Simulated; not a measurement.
A crystal in the diamond structure was computed with r²SCAN (all-electron LAPW, point nucleus), no spin polarisation, no spin–orbit coupling, Fermi–Dirac smearing of 0.1 eV, k-spacing 0.17 to 0.19 Å⁻¹. It has a₀ = 5.776 Å and B₀ = 44 GPa.

Question: Which is it?
A. Bi
B. Ga
C. Se
D. As
E. S

Answer: B. The five: Ga 5.776 Å, 44 GPa; Se 6.290 Å, 42 GPa; Bi 7.239 Å, 32 GPa; As 6.061 Å, 50 GPa; S 5.761 Å, 48 GPa.

Model structures, not the usual forms at ambient conditions (metastable or hypothetical): Ga, Se, Bi, As, S. Spin–orbit coupling is left out, which matters for 6p elements such as Tl, Pb and Bi.
